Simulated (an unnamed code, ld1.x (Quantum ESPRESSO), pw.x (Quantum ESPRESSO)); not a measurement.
## pw.x on fcc Ti: one setting changed

Potential: norm-conserving Troullier–Martins (Kleinman–Bylander form), ld1.x (Quantum ESPRESSO) 7.5, PBE; core [Ar], reference 3d2 4s2 4p0; waves: 4s (bound): rc 2.75 bohr; 4p (bound, empty): rc 2.90 bohr; 3d (bound): rc 2.18 bohr; local part: all-electron potential smoothed inside 2.20 bohr (lloc = -2); core correction: a·sin(br)/r model core inside 1.45 bohr.

The reference run (k-mesh 14³, cutoffs 70/280 Ry, Fermi–Dirac 0.01 Ry, mixing_beta 0.4, conv_thr 1e-9, no spin) gives -0.35 GPa at 17.482 Å³/atom, where all-electron LAPW gives -0.10 GPa. This run, with its own iteration cap, changes electron_maxstep to 6, a wrong or extreme entry chosen on purpose.

```
&control
  calculation='scf', prefix='x', pseudo_dir='./', outdir='./tmp', tstress=.true., disk_io='none'
/
&system
  ibrav=0, nat=1, ntyp=1, ecutwfc=70, ecutrho=280, nbnd=9,
  occupations='smearing', smearing='fd', degauss=0.01
/
&electrons
  conv_thr=1e-09, mixing_beta=0.4, electron_maxstep=6
/
ATOMIC_SPECIES
Ti 1.0 Ti.UPF
CELL_PARAMETERS angstrom
  0.00000000 2.05993590 2.05993590
  2.05993590 0.00000000 2.05993590
  2.05993590 2.05993590 0.00000000
ATOMIC_POSITIONS crystal
Ti 0.0000 0.0000 0.0000
K_POINTS automatic
14 14 14 0 0 0
```

```bash
pw.x < Ti.scf.in > Ti.scf.out
```

**Question.** How does the run end?

**Answer.** It does not reach self-consistency within its iteration cap.

```
Message from routine setup:
     using ibrav=0 with symmetry is DISCOURAGED, use correct ibrav instead
     lattice parameter (alat)  =       5.5051  a.u.
     unit-cell volume          =     117.9744 (a.u.)^3
     number of electrons       =         4.00
     number of Kohn-Sham states=            9
     kinetic-energy cutoff     =      70.0000  Ry
     charge density cutoff     =     280.0000  Ry
     scf convergence threshold =      1.0E-09
     Exchange-correlation= PBE
     number of k points=   104  Fermi-Dirac smearing, width (Ry)=  0.0100
     iteration #  1     ecut=    70.00 Ry     beta= 0.40
     total energy              =     -13.16784618 Ry
     estimated scf accuracy    <       0.03597382 Ry
     iteration #  2     ecut=    70.00 Ry     beta= 0.40
     total energy              =     -13.17153193 Ry
     estimated scf accuracy    <       0.00163845 Ry
     iteration #  3     ecut=    70.00 Ry     beta= 0.40
     total energy              =     -13.17184674 Ry
     estimated scf accuracy    <       0.00012360 Ry
     iteration #  4     ecut=    70.00 Ry     beta= 0.40
     total energy              =     -13.17185095 Ry
     estimated scf accuracy    <       0.00000567 Ry
     iteration #  5     ecut=    70.00 Ry     beta= 0.40
     total energy              =     -13.17185234 Ry
     estimated scf accuracy    <       0.00000014 Ry
     iteration #  6     ecut=    70.00 Ry     beta= 0.40
     total energy              =     -13.17185237 Ry
     estimated scf accuracy    <       0.00000004 Ry
     convergence NOT achieved after   6 iterations: stopping
     Message from routine punch:
     Nothing written, as per user request (disk_io='none')
```

The run took about 9.8 s on one core of a shared host (Neoverse-V1, 32 threads, 247 GiB, load 25).
